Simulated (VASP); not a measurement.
# GaP (an interface model) in VASP: single point with LDA

Aim: the single point of GaP (an interface model) with LDA.

All numbers are computed with VASP 6.6.1; they aren't measurements. Logs are shortened: lines on timing, memory, paths and dates and some standing lists are left out, and cuts for length are marked.

### 1 Starting point

The cell holds a interface, 16 atoms: a = 3.812 Å, b = 3.812 Å, c = 24.902 Å, α = 90.00°, β = 90.00°, γ = 120.00°.

The cell was built by a generator and needn't be a form met in nature.

### 2 Single point, LDA

The input, INCAR:

```
SYSTEM = GaP
ALGO = Fast
EDIFF = 1E-6
ENCUT = 520
ISIF = 2
ISMEAR = 0
LASPH = .TRUE.
LCHARG = .FALSE.
LREAL = Auto
LWAVE = .FALSE.
NBANDS = 86
NELM = 100
PREC = Accurate
SIGMA = 0.03
```

The input, KPOINTS:

```
k-points
0
G
  6 6 2
  0 0 0
```

The input, POSCAR:

```
GaP
1.0
    3.8123438916      0.0000000000      0.0000000000
   -1.9061718962      3.3015866986      0.0000000000
    0.0000000000      0.0000000000     24.9021292110
Ga P
8 8
Direct
    0.0000000000      0.0000000000      0.0000000000
    0.3333330000      0.6666670000      0.1249999652
    0.6666670000      0.3333330000      0.2499999702
    0.0000000000      0.0000000000      0.3749999353
    0.3333330000      0.6666670000      0.4999999403
    0.0000000000      0.0000000000      0.6249999055
    0.6666670000      0.3333330000      0.7499999105
    0.3333330000      0.6666670000      0.8749998756
    0.0000000000      0.0000000000      0.0937499838
    0.3333330000      0.6666670000      0.2187499888
    0.6666670000      0.3333330000      0.3437499540
    0.0000000000      0.0000000000      0.4687499192
    0.3333330000      0.6666670000      0.5937499241
    0.0000000000      0.0000000000      0.7187498893
    0.6666670000      0.3333330000      0.8437498943
    0.3333330000      0.6666670000      0.9687498595
```

Potentials or basis: VASP PAW LDA potentials, release 64 (Ga_d, P).

The run is started by

```
$ cat potpaw_LDA.64/Ga_d/POTCAR potpaw_LDA.64/P/POTCAR > POTCAR
$ mpirun -np 1 vasp_std > vasp.out
```

OUTCAR:

```text
SYSTEM = GaP
   EDIFF = 1E-6
   ENCUT = 520
   ISIF = 2
   ISMEAR = 0
   LASPH = .TRUE.
   LREAL = Auto
   NELM = 100
   PREC = Accurate

 ion  position               nearest neighbor table
   1  0.000  0.000  0.000-  16 2.33   9 2.33  16 2.33  16 2.33
   2  0.333  0.667  0.125-   9 2.33  10 2.33   9 2.33   9 2.33
   3  0.667  0.333  0.250-  10 2.33  10 2.33  11 2.33  10 2.33
   4  0.000  0.000  0.375-  11 2.33  12 2.33  11 2.33  11 2.33
   5  0.333  0.667  0.500-  12 2.33  13 2.33  12 2.33  12 2.33
   6  0.000  0.000  0.625-  13 2.33  14 2.33  13 2.33  13 2.33
[... 8 lines left out ...]
  15  0.667  0.333  0.844-   8 2.33   8 2.33   7 2.33   8 2.33
  16  0.333  0.667  0.969-   1 2.33   8 2.33   1 2.33   1 2.33

  LATTYP: Found a hexagonal cell.
 ALAT       =     3.8123438916
 C/A-ratio  =     6.5319734838

  Lattice vectors:

 A1 = (   3.8123438916,   0.0000000000,   0.0000000000)
 A2 = (  -1.9061718962,   3.3015866986,   0.0000000000)
 A3 = (   0.0000000000,   0.0000000000,  24.9021292110)

Analysis of symmetry for initial positions (statically):
=====================================================================
 Subroutine PRICEL returns:
 Original cell was already a primitive cell.

 Routine SETGRP: Setting up the symmetry group for a
 hexagonal supercell.

 Subroutine GETGRP returns: Found 12 space group operations
 (whereof  6 operations were pure point group operations)
 out of a pool of 24 trial point group operations.

The static configuration has the point symmetry C_3v.
 The point group associated with its full space group is C_6v.

Analysis of symmetry for dynamics (positions and initial velocities):
=====================================================================
 Subroutine PRICEL returns:
 Original cell was already a primitive cell.

 Routine SETGRP: Setting up the symmetry group for a
 hexagonal supercell.

 Subroutine GETGRP returns: Found 12 space group operations
 (whereof  6 operations were pure point group operations)
 out of a pool of 24 trial point group operations.

The dynamic configuration has the point symmetry C_3v.
 The point group associated with its full space group is C_6v.

 Subroutine INISYM returns: Found 12 space group operations
 (whereof  6 operations are pure point group operations),
 and found     1 'primitive' translations

----------------------------------------------------------------------------------------

                                     Primitive cell

  volume of cell :     313.4377

  direct lattice vectors                    reciprocal lattice vectors
     3.812343892  0.000000000  0.000000000     0.262305822  0.151442331  0.000000000
    -1.906171896  3.301586699  0.000000000     0.000000000  0.302884671  0.000000000
     0.000000000  0.000000000 24.902129211     0.000000000  0.000000000  0.040157209

  length of vectors
     3.812343892  3.812343902 24.902129211     0.302884672  0.302884671  0.040157209

  position of ions in fractional coordinates (direct lattice)
     0.000000000  0.000000000  0.000000000
     0.333333000  0.666667000  0.124999965
     0.666667000  0.333333000  0.249999970
     0.000000000  0.000000000  0.374999935
     0.333333000  0.666667000  0.499999940
     0.000000000  0.000000000  0.624999905
[... 8 lines left out ...]
     0.666667000  0.333333000  0.843749894
     0.333333000  0.666667000  0.968749860

  ion indices of the primitive-cell ions
   primitive index   ion index
                 1           1
                 2           2
                 3           3
                 4           4
                 5           5
                 6           6
[... 8 lines left out ...]
                15          15
                16          16

----------------------------------------------------------------------------------------

 KPOINTS: k-points

Automatic generation of k-mesh.
 Grid dimensions read from file:
 generate k-points for:    6    6    2

 Generating k-lattice:

  Cartesian coordinates                     Fractional coordinates (reciprocal lattice)
     0.043717637  0.025240389  0.000000000     0.166666667 -0.000000000  0.000000000
     0.000000000  0.050480778  0.000000000     0.000000000  0.166666667  0.000000000
     0.000000000  0.000000000  0.020078604     0.000000000  0.000000000  0.500000000

  Length of vectors
     0.050480779  0.050480778  0.020078604

  Shift w.r.t. Gamma in fractional coordinates (k-lattice)
     0.000000000  0.000000000  0.000000000

 Subroutine IBZKPT returns following result:
 ===========================================

 Found     14 irreducible k-points:

 Following reciprocal coordinates:
            Coordinates               Weight
  0.000000  0.000000  0.000000      1.000000
  0.166667  0.000000  0.000000      6.000000
  0.333333  0.000000  0.000000      6.000000
  0.500000  0.000000  0.000000      3.000000
  0.166667  0.166667  0.000000      6.000000
  0.333333  0.166667  0.000000     12.000000
  0.333333  0.333333  0.000000      2.000000
  0.000000  0.000000  0.500000      1.000000
  0.166667  0.000000  0.500000      6.000000
  0.333333  0.000000  0.500000      6.000000
  0.500000  0.000000  0.500000      3.000000
  0.166667  0.166667  0.500000      6.000000
  0.333333  0.166667  0.500000     12.000000
  0.333333  0.333333  0.500000      2.000000
   k-points           NKPTS =     14   k-points in BZ     NKDIM =     14   number of bands    NBANDS=     86
   number of dos      NEDOS =    301   number of ions     NIONS =     16
   total plane-waves  NPLWV = 150528
   dimension x,y,z NGX =    28 NGY =   28 NGZ =  192
   dimension x,y,z NGXF=    56 NGYF=   56 NGZF=  384
   ions per type =               8   8
   NGX,Y,Z   is equivalent  to a cutoff of  12.21, 12.21, 12.82 a.u.
   NGXF,Y,Z  is equivalent  to a cutoff of  24.42, 24.42, 25.64 a.u.
 SYSTEM =  GaP
   PREC   = accura    normal or accurate (medium, high low for compatibility)
   ISTART =      0    job   : 0-new  1-cont  2-samecut
   ICHARG =      2    charge: 1-file 2-atom 10-const
   ISPIN  =      1    spin polarized calculation?
   LNONCOLLINEAR =      F non collinear calculations
   LSORBIT =      F    spin-orbit coupling
   LASPH  =      T    aspherical Exc in radial PAW
   ENCUT  =  520.0 eV  38.22 Ry    6.18 a.u.   7.09  7.09 46.30*2*pi/ulx,y,z
   NELM   =    100;   NELMIN=  2; NELMDL= -5     # of ELM steps
   EDIFF  = 0.1E-05   stopping-criterion for ELM
   LREAL  =      T    real-space projection
   EDIFFG = 0.1E-04   stopping-criterion for IOM
   NSW    =      0    number of steps for IOM
   IBRION =     -1    ionic relax: 0-MD 1-quasi-New 2-CG
   NFREE  =      0    steps in history (QN), initial steepest desc. (CG)
   ISIF   =      2    stress and relaxation
   ISYM   =      2    0-nonsym 1-usesym 2-fastsym
   POTIM  = 0.5000    time-step for ionic-motion
   TEBEG  =    0.0;   TEEND  =   0.0 temperature during run
   PSTRESS=    0.0 pullay stress
   NELECT =     144.0000    total number of electrons
   NUPDOWN=      -1.0000    fix difference up-down
   EMIN   =  10.00;   EMAX   =-10.00  energy-range for DOS
   EFERMI =   0.00;   METHOD = LEGACY
   ISMEAR =     0;   SIGMA  =   0.03  broadening in eV -4-tet -1-fermi 0-gaus
   EFERMI_NEDOS =   21; number of points for ismear=-14 and -15
   IALGO  =     68    algorithm
   IMIX   =      4    mixing-type and parameters
     AMIX     =   0.40;   BMIX     =  1.00
     AMIX_MAG =   1.60;   BMIX_MAG =  1.00
  volume/ion in A,a.u.               =      19.59       132.20
  Fermi-wavevector in a.u.,A,eV,Ry     =   1.263219  2.387137 21.711112  1.595722
  Thomas-Fermi vector in A             =   2.396587
   LORBIT       =      0    0 simple, 1 ext, 2 COOP (PROOUT), +10 PAW based schemes
   GGA     = CA    functional components
   LHFCALC =     F    Hartree Fock is set to
   AEXX    =    0.0000 exact exchange contribution
   IVDW    =     0    specifies the selected vdW correction
   LEPSILON=     F    determine dielectric tensor
   LRPA    =     F    only Hartree local field effects (RPA)
 non-spin polarized calculation
 RMM-DIIS sequential band-by-band and
 Gauss-broadening in eV      SIGMA  =   0.03
  energy-cutoff  :      520.00
  volume of cell :      313.44
 maximum number of plane-waves:      8481
   NGX = 15   NGY = 15   NGZ = 93

 number of electron     143.9999986 magnetization

 Free energy of the ion-electron system (eV)
  ---------------------------------------------------
  ext. energy  EPLUGINS =         0.00000000
  ---------------------------------------------------
  free energy    TOTEN  =       -83.53629352 eV

  energy without entropy =      -83.53629352  energy(sigma->0) =      -83.53629352

 E-fermi :   5.0530     XC(G=0): -10.3086

 val. band max:        4.8721010674   @ k =   0.0000   0.0000   0.0000
 cond. band min:       6.2716782252   @ k =   0.5000   0.0000   0.0000
 fundamental gap:      1.3995771577
 Fermi energy:         5.0529618357

 k-point     1 :       0.0000    0.0000    0.0000
  band No.  band energies     occupation
      1     -10.0081      2.00000
      2      -9.9985      2.00000
      3      -9.9945      2.00000
      4      -9.9680      2.00000
      5      -9.9666      2.00000
      6      -9.9364      2.00000
[... 76 lines left out ...]
     83       8.8041      0.00000
     84       8.8559      0.00000

 k-point     2 :       0.1667    0.0000    0.0000
  band No.  band energies     occupation
      1     -10.0124      2.00000
      2     -10.0063      2.00000
      3     -10.0010      2.00000
      4      -9.9834      2.00000
      5      -9.9805      2.00000
      6      -9.9577      2.00000
[... 1033 lines left out ...]
     83       8.9265      0.00000
     84       8.9401      0.00000

 k-point    14 :       0.3333    0.3333    0.5000
  band No.  band energies     occupation
      1     -10.0191      2.00000
      2     -10.0191      2.00000
      3     -10.0189      2.00000
      4     -10.0188      2.00000
      5     -10.0169      2.00000
      6     -10.0168      2.00000
[... 76 lines left out ...]
     83      10.3242      0.00000
     84      10.3415      0.00000
 [bands above 84 left out]

------------------------ aborting loop because EDIFF is reached ----------------------------------------

  FORCE on cell =-STRESS in cart. coord.  units (eV):
  Direction    XX          YY          ZZ          XY          YZ          ZX
  --------------------------------------------------------------------------------------
  -------------------------------------------------------------------------------------
  Total        0.0106822      0.0106822      0.4692776      0.0000000      0.0000000      0.0000000
  in kB        0.0546033      0.0546033      2.3987728      0.0000000      0.0000000      0.0000000
  external PRESSURE =       0.8359931 kB  Pullay stress =       0.0000000 kB

 VOLUME and BASIS-vectors are now :
 -----------------------------------------------------------------------------
  energy-cutoff  :      520.00
  volume of cell :      313.44
      direct lattice vectors                 reciprocal lattice vectors
     3.812343892  0.000000000  0.000000000     0.262305822  0.151442331  0.000000000
    -1.906171896  3.301586699  0.000000000     0.000000000  0.302884671  0.000000000
     0.000000000  0.000000000 24.902129211     0.000000000  0.000000000  0.040157209

 POSITION                                       TOTAL-FORCE (eV/Angst)
 -----------------------------------------------------------------------------------
      0.00000      0.00000      0.00000        -0.000000     -0.000000     -0.061751
     -0.00000      2.20106      3.11277        -0.000000      0.000000      0.039858
      1.90617      1.10053      6.22553         0.000000     -0.000000      0.000123
      0.00000      0.00000      9.33830        -0.000000     -0.000000      0.007909
     -0.00000      2.20106     12.45106         0.000000     -0.000000     -0.061751
      0.00000      0.00000     15.56383         0.000000     -0.000000      0.039858
[... 8 lines left out ...]
      1.90617      1.10053     21.01117         0.000000      0.000000     -0.001127
     -0.00000      2.20106     24.12393         0.000000     -0.000000     -0.058305
 -----------------------------------------------------------------------------------
    total drift:                                0.000985     -0.000566      0.006871

  FREE ENERGIE OF THE ION-ELECTRON SYSTEM (eV)
  ---------------------------------------------------
  free  energy   TOTEN  =       -83.5362935184 eV

  energy  without entropy=      -83.5362935184  energy(sigma->0) =      -83.53629352
```

Run time: 8.1 min. Hardware: 1 thread of Intel Xeon Platinum 8488C (Sapphire Rapids), shared host; peak memory 0.42 GiB.

What came out:

```yaml
Free_energy: -83.5363 eV
Pressure: 0.1 GPa
Largest_force: 0.088 eV/Å
Band_gap_on_the_k_mesh: 1.40 eV, indirect (least direct gap 1.49 eV)
```

Forces on the atoms (eV/Å):
```
Ga   0.000  0.000 -0.062
Ga   0.000  0.000  0.040
Ga   0.000  0.000  0.000
Ga   0.000  0.000  0.008
Ga   0.000  0.000 -0.062
Ga   0.000  0.000  0.040
Ga   0.000  0.000  0.000
Ga   0.000  0.000  0.008
P    0.000  0.000  0.088
P    0.000  0.000 -0.015
P    0.000  0.000 -0.001
P    0.000  0.000 -0.058
P    0.000  0.000  0.088
P    0.000  0.000 -0.015
P    0.000  0.000 -0.001
P    0.000  0.000 -0.058
```

Levels at points of the mesh, in eV from the valence-band top:
```tsv
k point	band 70	band 71	band 72	band 73	band 74	band 75
(0.00, 0.00, 0.00)	-0.04	0.00	0.00	1.49	1.57	1.74
(0.50, 0.00, 0.00)	-1.53	-1.45	-1.20	1.40	1.41	1.59
(0.00, 0.00, 0.50)	-0.07	-0.07	-0.07	1.52	1.52	1.86
(0.50, 0.00, 0.50)	-1.65	-1.29	-1.29	1.44	1.44	1.80
```
